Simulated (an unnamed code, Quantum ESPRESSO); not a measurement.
# 2H-MoS2, 1 layer: capacitance across a vacuum gap, part 2 of 5

Aim: potential against charge for 2H-MoS2, 1 layer facing a metal electrode, and the capacitance that follows.

Quantum ESPRESSO 7.5; plane-wave DFT, LDA, GBRV ultrasoft pseudopotentials; geometry by the unnamed code with PAW datasets.

So far: The starting structure; Geometry from the unnamed code.

**3. SCF with pw.x: charge -0.0263 e**

ESM with bc3 puts vacuum below and a metal electrode at the cell's upper end, z = c/2, which holds the counter charge and sets the zero of potential. tot_charge counts missing electrons, so a negative value adds electrons. The energies and forces that the log prints for charged cells are not used here.

Level of this step: plane-wave DFT, LDA, GBRV ultrasoft pseudopotentials (Quantum ESPRESSO 7.5).

q0.in

```
&control
  prefix = 'q0'
  outdir = './out'
  pseudo_dir = './pseudo'
  calculation = 'scf'
  tprnfor = .true.
/
&system
  ibrav = 0
  nat = 3
  ntyp = 2
  ecutwfc = 40
  ecutrho = 200
  occupations = 'smearing'
  smearing = 'fd'
  degauss = 0.004
  assume_isolated = 'esm'
  esm_bc = 'bc3'
  tot_charge = -0.0263
/
&electrons
  conv_thr = 1e-08
  mixing_beta = 0.4
  electron_maxstep = 120
  mixing_mode = 'local-TF'
/
ATOMIC_SPECIES
  S   32.0600  s_lda_v1.4.uspp.F.UPF
  Mo  95.9500  mo_lda_v1.uspp.F.UPF
CELL_PARAMETERS angstrom
  3.18480936578255 -0.00000000000000 0.00000000000000
  -1.59240468289127 2.75812581697829 0.00000000000000
  0.00000000000000 0.00000000000000 19.26259773800000
ATOMIC_POSITIONS crystal
  S   0.333333333333 0.666666666667 -0.029226300709
  Mo  0.000000000000 -0.000000000000 0.051914096322
  S   0.333333333333 0.666666666667 0.133054456558
K_POINTS automatic
  36 36 1 0 0 0
```

Command:

```bash
> OMP_NUM_THREADS=1 mpirun -n 4 pw.x -nk 4 -in q0.in > q0.out
```

The log of the run:

```text
Program PWSCF v.7.5 starts
[citation notice left out]

     Parallel version (MPI & OpenMP), running on       4 processor cores
     Number of MPI processes:                 4
     Threads/MPI process:                     1

     MPI processes distributed on     1 nodes
[...]
Current dimensions of program PWSCF are:
     Max number of different atomic species (ntypx) = 10
     Max number of k-points (npk) =  40000
     Max angular momentum in pseudopotentials (lmaxx) =  4
     Message from routine setup:
     using ibrav=0 with symmetry is DISCOURAGED, use correct ibrav instead

     K-points division:     npool     =       4
     Subspace diagonalization in iterative solution of the eigenvalue problem:
     a serial algorithm will be used

     G-vector sticks info
     --------------------
     sticks:   dense  smooth     PW     G-vecs:    dense   smooth      PW
     Sum         499     397    121                54709    38823    6669

     Using Slab Decomposition

     bravais-lattice index     =            0
     lattice parameter (alat)  =       6.0184  a.u.
     unit-cell volume          =    1141.8498 (a.u.)^3
     number of atoms/cell      =            3
     number of atomic types    =            2
     number of electrons       =        26.03
     number of Kohn-Sham states=           17
     kinetic-energy cutoff     =      40.0000  Ry
     charge density cutoff     =     200.0000  Ry
     scf convergence threshold =      1.0E-08
     mixing beta               =       0.4000
     number of iterations used =            8  local-TF  mixing
     Exchange-correlation= SLA  PZ   NOGX NOGC
                           (   1   1   0   0   0   0   0)

     Effective Screening Medium Method
     =================================
     Boundary Conditions: Vacuum-Slab-Metal
     total charge in unit cell        =  -0.0263
     grid points for fit at edges     =        4

     celldm(1)=   6.018417  celldm(2)=   0.000000  celldm(3)=   0.000000
     celldm(4)=   0.000000  celldm(5)=   0.000000  celldm(6)=   0.000000

     crystal axes: (cart. coord. in units of alat)
               a(1) = (   1.000000  -0.000000   0.000000 )
               a(2) = (  -0.500000   0.866025   0.000000 )
               a(3) = (   0.000000   0.000000   6.048273 )

     reciprocal axes: (cart. coord. in units 2 pi/alat)
               b(1) = (  1.000000  0.577350 -0.000000 )
               b(2) = (  0.000000  1.154701 -0.000000 )
               b(3) = ( -0.000000 -0.000000  0.165336 )

     PseudoPot. # 1 for S  read from file:
     ./pseudo/s_lda_v1.4.uspp.F.UPF
     Pseudo is Ultrasoft + core correction, Zval =  6.0
     Generated by new atomic code, or converted to UPF format
     Using radial grid of  907 points,  6 beta functions with:
                l(1) =   0
                l(2) =   0
                l(3) =   1
                l(4) =   1
                l(5) =   2
                l(6) =   2
     Q(r) pseudized with  8 coefficients,  rinner =    1.300   1.300   1.300
                                                       1.300   1.300

     PseudoPot. # 2 for Mo read from file:
     ./pseudo/mo_lda_v1.uspp.F.UPF
     Pseudo is Ultrasoft + core correction, Zval = 14.0
     Generated by new atomic code, or converted to UPF format
     Using radial grid of  889 points,  6 beta functions with:
                l(1) =   0
                l(2) =   0
                l(3) =   1
                l(4) =   1
                l(5) =   2
                l(6) =   2
     Q(r) pseudized with  6 coefficients,  rinner =    1.000   1.000   1.000
                                                       1.000   1.000

     atomic species   valence    mass     pseudopotential
     S                 6.00    32.06000     S ( 1.00)
     Mo               14.00    95.95000     Mo( 1.00)

      6 Sym. Ops. (no inversion) found

   Cartesian axes

     site n.     atom                  positions (alat units)
         1        S      tau(   1) = (  -0.0000000   0.5773503  -0.1767687  )
         2        Mo     tau(   2) = (   0.0000000   0.0000000   0.3139906  )
         3        S      tau(   3) = (  -0.0000000   0.5773503   0.8047497  )

     number of k points=   127  Fermi-Dirac smearing, width (Ry)=  0.0040

     Number of k-points >= 100: set verbosity='high' to print them.

     Dense  grid:    54709 G-vectors     FFT dimensions: (  27,  27, 180)

     Smooth grid:    38823 G-vectors     FFT dimensions: (  25,  25, 150)

     Initial potential from superposition of free atoms

     starting charge      25.9991, renormalised to      26.0263

     negative rho (up, down):  2.754E-03 0.000E+00
     Starting wfcs are   21 randomized atomic wfcs

     Self-consistent Calculation

     iteration #  1     ecut=    40.00 Ry     beta= 0.40
     Davidson diagonalization with overlap
     ethr =  1.00E-02,  avg # of iterations =  1.1

     Threshold (ethr) on eigenvalues was too large:
     Diagonalizing with lowered threshold

     Davidson diagonalization with overlap
     ethr =  2.28E-04,  avg # of iterations = 10.3

     negative rho (up, down):  1.861E-03 0.000E+00

     total energy              =    -187.89973417 Ry
     estimated scf accuracy    <       0.10675505 Ry

     iteration #  2     ecut=    40.00 Ry     beta= 0.40
[...]
negative rho (up, down):  6.920E-04 0.000E+00

[...]
total energy              =    -187.87792768 Ry
     estimated scf accuracy    <       0.07131710 Ry

     iteration #  3     ecut=    40.00 Ry     beta= 0.40
[...]
negative rho (up, down):  2.807E-04 0.000E+00

[...]
total energy              =    -187.87708552 Ry
     estimated scf accuracy    <       0.02019855 Ry

     iteration #  4     ecut=    40.00 Ry     beta= 0.40
[...]
negative rho (up, down):  2.808E-04 0.000E+00

[...]
total energy              =    -187.88697683 Ry
     estimated scf accuracy    <       0.00336389 Ry

     iteration #  5     ecut=    40.00 Ry     beta= 0.40
[...]
negative rho (up, down):  3.485E-04 0.000E+00

[...]
total energy              =    -187.89093473 Ry
     estimated scf accuracy    <       0.00310493 Ry

     iteration #  6     ecut=    40.00 Ry     beta= 0.40
[...]
negative rho (up, down):  8.108E-04 0.000E+00

[...]
total energy              =    -187.89130527 Ry
     estimated scf accuracy    <       0.00185602 Ry

     iteration #  7     ecut=    40.00 Ry     beta= 0.40
[...]
negative rho (up, down):  6.782E-04 0.000E+00

[...]
total energy              =    -187.89224353 Ry
     estimated scf accuracy    <       0.00523973 Ry

     iteration #  8     ecut=    40.00 Ry     beta= 0.40
[...]
negative rho (up, down):  7.269E-04 0.000E+00

[...]
total energy              =    -187.89287156 Ry
     estimated scf accuracy    <       0.00406282 Ry

     iteration #  9     ecut=    40.00 Ry     beta= 0.40
[...]
negative rho (up, down):  8.472E-04 0.000E+00

[...]
total energy              =    -187.89140819 Ry
     estimated scf accuracy    <       0.00517818 Ry

     iteration # 10     ecut=    40.00 Ry     beta= 0.40
[...]
negative rho (up, down):  1.224E-03 0.000E+00

[...]
total energy              =    -187.89159971 Ry
     estimated scf accuracy    <       0.00284091 Ry

     iteration # 11     ecut=    40.00 Ry     beta= 0.40
[...]
negative rho (up, down):  1.847E-03 0.000E+00

[...]
total energy              =    -187.89061414 Ry
     estimated scf accuracy    <       0.00328440 Ry

     iteration # 12     ecut=    40.00 Ry     beta= 0.40
[...]
negative rho (up, down):  2.316E-03 0.000E+00

[...]
total energy              =    -187.89036659 Ry
     estimated scf accuracy    <       0.00157419 Ry

     iteration # 13     ecut=    40.00 Ry     beta= 0.40
[...]
negative rho (up, down):  2.243E-03 0.000E+00

[...]
total energy              =    -187.89027812 Ry
     estimated scf accuracy    <       0.00072149 Ry

     iteration # 14     ecut=    40.00 Ry     beta= 0.40
[...]
negative rho (up, down):  2.246E-03 0.000E+00

[...]
total energy              =    -187.89090134 Ry
     estimated scf accuracy    <       0.00014025 Ry

[...]
iteration # 28     ecut=    40.00 Ry     beta= 0.40
[...]
negative rho (up, down):  2.866E-03 0.000E+00

[...]
total energy              =    -187.89061192 Ry
     estimated scf accuracy    <       0.00000730 Ry

     iteration # 29     ecut=    40.00 Ry     beta= 0.40
[...]
negative rho (up, down):  2.810E-03 0.000E+00

[...]
total energy              =    -187.89060684 Ry
     estimated scf accuracy    <       0.00000067 Ry

     iteration # 30     ecut=    40.00 Ry     beta= 0.40
[...]
negative rho (up, down):  2.804E-03 0.000E+00

[...]
total energy              =    -187.89059341 Ry
     estimated scf accuracy    <       0.00000119 Ry

     iteration # 31     ecut=    40.00 Ry     beta= 0.40
[...]
negative rho (up, down):  2.806E-03 0.000E+00

[...]
total energy              =    -187.89058548 Ry
     estimated scf accuracy    <       0.00000030 Ry

     iteration # 32     ecut=    40.00 Ry     beta= 0.40
[...]
negative rho (up, down):  2.792E-03 0.000E+00

[...]
total energy              =    -187.89058450 Ry
     estimated scf accuracy    <       0.00000017 Ry

     iteration # 33     ecut=    40.00 Ry     beta= 0.40
[...]
negative rho (up, down):  2.787E-03 0.000E+00

[...]
total energy              =    -187.89058878 Ry
     estimated scf accuracy    <       0.00000003 Ry

     iteration # 34     ecut=    40.00 Ry     beta= 0.40
[...]
negative rho (up, down):  2.790E-03 0.000E+00

[...]
total energy              =    -187.89058920 Ry
     estimated scf accuracy    <       0.00000003 Ry

     iteration # 35     ecut=    40.00 Ry     beta= 0.40
[...]
negative rho (up, down):  2.790E-03 0.000E+00

[...]
End of self-consistent calculation

     Number of k-points >= 100: set verbosity='high' to print the bands.

     the Fermi energy is    -1.2147 ev

!    total energy              =    -187.89058677 Ry
     estimated scf accuracy    <          1.4E-09 Ry
     smearing contrib. (-TS)   =      -0.00026981 Ry
     internal energy E=F+TS    =    -187.89031696 Ry

     The total energy is F=E-TS. E is the sum of the following terms:
     one-electron contribution =   -8183.04680409 Ry
     hartree contribution      =    4090.09572933 Ry
     xc contribution           =     -36.06182910 Ry
     ewald contribution        =    3941.12258690 Ry

     convergence has been achieved in  35 iterations

     negative rho (up, down):  2.790E-03 0.000E+00

     Forces acting on atoms (cartesian axes, Ry/au):

     atom    1 type  1   force =     0.00000000   -0.00000000    0.02465785
     atom    2 type  2   force =     0.00000000    0.00000000    0.00078888
     atom    3 type  1   force =     0.00000000    0.00000000   -0.02519559

     Total force =     0.035263     Total SCF correction =     0.000147

[...]
=------------------------------------------------------------------------------=
   JOB DONE.
=------------------------------------------------------------------------------=
[...]
```

Hardware: 4 MPI ranks of Arm Neoverse V2, shared host.

This step gave:

| Item | Value |
| --- | --- |
| Fermi energy | -1.215 eV |
| vacuum line at the lower end of the cell, over the Fermi level | 4.485 eV |
| slope of the potential above | -0.5418 eV/Å |
| vacuum line at the upper end of the cell, over the Fermi level | 1.215 eV |

The potential energy, planar mean oscillates, so the rows of the table below give means over windows of 1 Å about each position, cut where the curve ends. Its maxima inside the range that stand out by 2 % of the span (Å: eV): 0.1: -7.06, 1.9: -7.20, 4.4: 3.85. Its minima: -0.5: -15.0, 1.0: -28.2, 2.6: -15.0.

Electrostatic potential energy of an electron; zero at the Fermi level. The potential energy, planar mean by z; means over each step:

```
z (Å)  potential energy, planar mean (eV)
   -9                                4.49
   -8                                4.49
   -7                                4.49
   -6                                4.49
   -5                                4.49
   -4                                4.48
   -3                                4.45
   -2                                3.66
   -1                               -7.13
    0                               -10.6
    1                               -23.0
    2                               -10.6
    3                               -7.20
    4                                3.33
    5                                3.67
    6                                3.18
    7                                2.64
    8                                2.10
    9                                1.56
```

The run needed 35 iterations to bring the estimated error under 1e-08 Ry.

Inside the slab this potential holds the local part of the pseudopotentials, which can be repulsive at the nuclei; only its value in the vacuum has a meaning of its own.

Gauss's law asks for a slope of 180.95 q/A = -0.542 eV/Å in the gap; the run gives -0.542.

**4. Self-consistent run: charge -0.0131 e**

The charge is stepped; where the run before has converged, its density is the start.

q1.in, as its differences from the input of step 3:

```diff
@@ -1,3 +1,3 @@
 &control
-  prefix = 'q0'
+  prefix = 'q1'
   outdir = './out'
@@ -18,3 +18,3 @@
   esm_bc = 'bc3'
-  tot_charge = -0.0263
+  tot_charge = -0.0131
 /
@@ -25,2 +25,3 @@
   mixing_mode = 'local-TF'
+  startingpot = 'file'
 /
```

Command:

```bash
> cp -r out/q0.save out/q1.save
> OMP_NUM_THREADS=1 mpirun -n 4 pw.x -nk 4 -in q1.in > q1.out
```

The log of the run:

```text
[banner, memory and clock lines left out]
Program PWSCF v.7.5 starts
[...]
Message from routine setup:
[...]
number of electrons       =        26.01
     number of Kohn-Sham states=           17
     kinetic-energy cutoff     =      40.0000  Ry
     charge density cutoff     =     200.0000  Ry
[...]
number of k points=   127  Fermi-Dirac smearing, width (Ry)=  0.0040
[...]
Dense  grid:    54709 G-vectors     FFT dimensions: (  27,  27, 180)
[...]
The initial density is read from file :
[...]
negative rho (up, down):  2.789E-03 0.000E+00
     Starting wfcs are   21 randomized atomic wfcs
[...]
negative rho (up, down):  2.622E-03 0.000E+00
[...]
estimated scf accuracy    <       0.01339016 Ry
[...]
negative rho (up, down):  2.418E-03 0.000E+00
[...]
estimated scf accuracy    <       0.00733897 Ry
[...]
negative rho (up, down):  2.376E-03 0.000E+00
[...]
estimated scf accuracy    <       0.00075167 Ry
[...]
negative rho (up, down):  2.329E-03 0.000E+00
[...]
estimated scf accuracy    <       0.00033114 Ry
[...]
negative rho (up, down):  2.230E-03 0.000E+00
[...]
estimated scf accuracy    <       0.00031554 Ry
[...]
negative rho (up, down):  2.233E-03 0.000E+00
[...]
estimated scf accuracy    <       0.00002921 Ry
[...]
negative rho (up, down):  2.246E-03 0.000E+00
[...]
estimated scf accuracy    <       0.00002737 Ry
[...]
negative rho (up, down):  2.381E-03 0.000E+00
[...]
estimated scf accuracy    <       0.00001461 Ry
[...]
negative rho (up, down):  2.396E-03 0.000E+00
[...]
estimated scf accuracy    <       0.00001739 Ry
[...]
negative rho (up, down):  2.593E-03 0.000E+00
[...]
estimated scf accuracy    <       0.00000997 Ry
[...]
negative rho (up, down):  2.527E-03 0.000E+00
[...]
estimated scf accuracy    <       0.00000357 Ry
[...]
negative rho (up, down):  2.558E-03 0.000E+00
[...]
estimated scf accuracy    <       0.00000206 Ry
[...]
negative rho (up, down):  2.727E-03 0.000E+00
[...]
estimated scf accuracy    <       0.00000085 Ry
[...]
negative rho (up, down):  2.764E-03 0.000E+00
[...]
estimated scf accuracy    <       0.00000024 Ry
[...]
negative rho (up, down):  2.798E-03 0.000E+00
[...]
estimated scf accuracy    <       0.00000020 Ry
[...]
negative rho (up, down):  2.826E-03 0.000E+00
[...]
estimated scf accuracy    <       0.00000004 Ry
[...]
negative rho (up, down):  2.825E-03 0.000E+00
[...]
estimated scf accuracy    <       0.00000001 Ry
[...]
negative rho (up, down):  2.834E-03 0.000E+00
[...]
the Fermi energy is    -2.9006 ev
!    total energy              =    -187.88858844 Ry
     estimated scf accuracy    <          9.3E-09 Ry
     smearing contrib. (-TS)   =      -0.00015761 Ry
     internal energy E=F+TS    =    -187.88843083 Ry
[...]
one-electron contribution =   -8179.93176995 Ry
     hartree contribution      =    4086.97442843 Ry
     xc contribution           =     -36.05367621 Ry
     ewald contribution        =    3941.12258690 Ry
     convergence has been achieved in  18 iterations
     negative rho (up, down):  2.834E-03 0.000E+00
[...]
Total force =     0.034526     Total SCF correction =     0.000170
[...]
```

This step gave:

| Item | Value |
| --- | --- |
| Fermi energy | -2.901 eV |
| vacuum line at the lower end of the cell, over the Fermi level | 4.534 eV |
| slope of the potential above | -0.2698 eV/Å |
| vacuum line at the upper end of the cell, over the Fermi level | 2.901 eV |

The electrode's potential over the Fermi level goes from 1.215 to 2.901 eV, the far face's from 4.485 to 4.534 eV.

(Part 2 of 5 ends here.)

[Logs are printed without paths, hosts, clocks, repeated set-up lines and the standing remarks that a program may print on its own settings, such as how far it seeks lower states.]

[Hosts, paths, dates, database ids (printed as entryN), source tags and the programs' standing remarks are cut or masked in the printed files.]

[Maps of the electrostatic potential energy from the unnamed code leave out the sawtooth potential of an applied field or a dipole correction, so their vacuum need not be flat; planar profiles and work functions include it.]
